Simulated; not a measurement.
# BiPt (zincblende): other levels of theory at one geometry

An exercise on one series of results from a longer session: the logs are not shown, and one member is left open.

Method: DFT at several levels, plane waves, PAW.

2 further runs of the same task are left out: 1 that didn't finish, 1 set aside as unsound or not needed. Runs told in other sessions of the task aren't counted.

## The starting structure

Symmetry: F-43m, No. 216, cubic system. Conventional cell: a = 6.242 Å, b = 6.242 Å, c = 6.242 Å, α = 90.00°, β = 90.00°, γ = 90.00°. Pt (site symmetry -43m) has 4 Bi at 2.70 Å in its first shell of neighbours. Bi (site symmetry -43m) is surrounded by 4 Pt at 2.70 Å.

Coordinates:

```cif
data_structure
_symmetry_space_group_name_H-M 'P 1'
_symmetry_Int_Tables_number 1
_cell_length_a 4.4136
_cell_length_b 4.4136
_cell_length_c 4.4136
_cell_angle_alpha 60.000
_cell_angle_beta 60.000
_cell_angle_gamma 60.000
_cell_volume 60.79
loop_
_atom_site_label
_atom_site_type_symbol
_atom_site_fract_x
_atom_site_fract_y
_atom_site_fract_z
_atom_site_occupancy
Pt1 Pt 0.00000 0.00000 0.00000 1
Bi1 Bi 0.25000 0.25000 0.25000 1
```

An earlier run at PBE left this cell at 30.397 Å³/atom and 0.00 GPa (10×10×10 mesh), metallic.

Levels to run: PBE+SOC; r²SCAN; PBEsol; LDA; HSE06. Hardware: 2 threads of Arm Neoverse V2, shared host.

Set-up of the first run:

File input.yaml:

```yaml
crystal:
  lattice:
    - [0.0, 3.1208770366, 3.1208770366]
    - [3.1208770366, 0.0, 3.1208770366]
    - [3.1208770366, 3.1208770366, 0.0]
  atoms:
    - { symbol: Pt, position: [0.0, 0.0, 0.0] }
    - { symbol: Bi, position: [0.25, 0.25, 0.25] }
basis:
  ecutwfc: 420
  ecutrho_ratio: 4
kpoints:
  mp_grid: { grid: [10, 10, 10] }
hamiltonian:
  xc: pbe
scf:
  occupations: { method: gaussian, width: 0.05 }
output:
  forces: true
  stress: true
  eigenvalues: true
  populations: true
  dos: { projected: true, de: 0.02 }
  write_density: true
  write_potential: true
  elf: true
  volumetric_format: npy
magnetization:
  noncollinear: true
  spin_orbit: true
```

Started as:

```sh
dft run input.yaml --threads 2 --pin off --max-ram 2662MiB --backend cpu --events-out ev --progress --plain --runs-dir out
```

Among the steps run: PBE+SOC; r²SCAN; PBEsol; LDA; HSE06.

One of the session's tables, all rows but one given; the rest of the session is left out.

```
  level  pressure (GPa)
    PBE             0.0
    LDA            -5.3
 PBEsol            -3.4
PBE+SOC             0.0
 r²SCAN            -2.5
  HSE06               ?
```

**Question.** Estimate the row for HSE06.

As computed: pressure (GPa): -3.1. In the column «pressure (GPa)» it lies between PBEsol (-3.4) and r²SCAN (-2.5).

The pressure runs from -5.3 GPa (LDA) to 0.0 GPa (PBE); a negative pressure means that level wants a smaller cell, a positive one a larger cell. Total energies of different levels have different zeros and can't be compared.

To keep in mind: Warnings in the runs' records: filled band counts differ across k points, stress exchange threshold loose, stress scf threshold loose.

Wall-clock times with 2 atoms in the input: LDA single point, 2.8 s; PBEsol single point, 2.9 s; r2SCAN single point, 8.2 s; PBE single point, 20 s; PBE single point with spin-orbit coupling, 21 s; HSE06 single point, 28 s. They ran on 2 threads of Arm Neoverse V2. Each time covers all that its run computed. The machines were shared with other jobs. The program was a development build.
